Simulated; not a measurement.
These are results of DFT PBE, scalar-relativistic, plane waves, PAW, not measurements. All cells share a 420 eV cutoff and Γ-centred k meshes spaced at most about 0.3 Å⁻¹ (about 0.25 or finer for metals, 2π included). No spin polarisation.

Temperature and zero-point effects are left out.

Two relaxed structures of HfSnTeS3:

A. Space group Pmmm (No. 47), orthorhombic, a = 3.881 Å, b = 4.744 Å, c = 8.448 Å. Hf is surrounded by 2 S at 2.42 Å and 4 Te at 3.06 Å; around Sn lie 2 S at 2.37 Å and 4 S at 2.65 Å; Te is surrounded by 4 Hf at 3.06 Å; around S on a site of symmetry mm2 lie 1 Hf at 2.42 Å and 2 Sn at 2.65 Å; S on a site of symmetry mmm has 2 Sn at 2.37 Å.

B. Space group P-6m2 (No. 187), hexagonal, a = 5.268 Å, c = 5.828 Å. Hf is surrounded by 3 Te at 3.04 Å and 3 Sn at 3.04 Å; around Sn lie 3 Hf at 3.04 Å, 3 Te at 3.04 Å and 6 S at 3.30 Å; around Te lie 3 Hf at 3.04 Å, 3 Sn at 3.04 Å and 6 S at 3.28 Å; S is surrounded by 4 S at 2.59–2.68 Å, 2 Te at 3.28 Å and 2 Sn at 3.30 Å.

Task: Which is lower in energy, and by how much?

Result: A is lower, by 0.88 eV/atom. A has space group Pmmm (No. 47), 25.9 Å³/atom and no gap on its mesh; B has space group P-6m2 (No. 187), 23.3 Å³/atom and no gap. Counting S or Te atoms around Hf and Sn (for each partner element, those within 1.25 times its shortest distance or 1.15 times the sum of covalent radii, where it is the nearest in units of that sum or under 1.3; a plus sign parts groups by distance over the sum of covalent radii), A has Hf 2+4, Sn 6 and B has Hf 3, Sn 3. The lower one is the more open, so pressure narrows the difference. Both come from invented guesses.

These runs have no spin–orbit coupling, which can matter for Hf and Te. Cells relaxed within their symmetry can be saddle points.
